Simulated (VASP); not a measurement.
Write the native input for VASP 6.6.1 that does the following.

```
Task                   : work function
Functional             : PBE
Potentials or basis    : VASP PAW PBE potentials, release 64 (Mg, Se)
Cutoff                 : 520 eV
k mesh                 : 7 × 7 × 1
Occupations            : gaussian, width 0.03 eV
Spin                   : no spin polarisation
Dipole correction      : yes
Further INCAR settings : ALGO = Normal; EDIFF = 1e-07
```

The structure of MgSe lies in POSCAR:

```
MgSe                                    
1.0
    3.8537320000      0.0000000000      0.0000000000
    0.0000000000      3.8537320000      0.0000000000
    0.0000000000      0.0000000000     22.1750000000
  Mg              Se            
     4     4
Direct
     1.0000000000000000    1.0000000000000000    0.3211085287648283
     0.5000000000000000    0.5000000000000000    0.4315615907168914
     0.0000000000000000    0.0000000000000000    0.5684384092831084
     0.5000000000000000    0.5000000000000000    0.6788914712351718
     0.5000000000000000    0.5000000000000000    0.3075325456190816
     0.0000000000000000    0.0000000000000000    0.4402176169292782
     0.5000000000000000    0.5000000000000000    0.5597823830707216
     0.0000000000000000    0.0000000000000000    0.6924674543809185
```

The cell was built by a generator and needn't be a form met in nature.

These files were run (other wordings do the same):

INCAR

```
SYSTEM = MgSe
  ALGO = Normal
  DIPOL = 0.5 0.5 0.500
  EDIFF = 1E-7
  ENCUT = 520
  GGA = PE
  IDIPOL = 3
  ISIF = 2
  ISMEAR = 0
  KPAR = 2
  LASPH = .True.
  LCHARG = .True.
  LDIPOL = .True.
  LREAL = .False.
  LVACPOTAV = .True.
  LVHAR = .True.
  LWAVE = .False.
  NELM = 60
  PREC = Accurate
  SIGMA = 0.03
```

KPOINTS

```
k-points
0
Gamma
  7 7 1
  0 0 0
```

Potentials or basis: VASP PAW PBE potentials, release 64 (Mg, Se).

Run with:

```bash
$ cat potpaw_PBE.64/Mg/POTCAR potpaw_PBE.64/Se/POTCAR > POTCAR
$ mpirun -np 2 vasp_std > vasp.out
```

It gave:

```json
{"Largest force": "0.010 eV/Å", "Band gap on the k mesh": "2.23 eV, indirect (least direct gap 2.35 eV)", "Ionisation potential of the upper face": "5.43 eV"}
```

It took 81 s on 2 MPI ranks on Intel(R) Xeon(R) Platinum 8259CL CPU @ 2.50GHz (Skylake/Cascade Lake), with other jobs on the host, peak memory 0.38 GiB a rank.
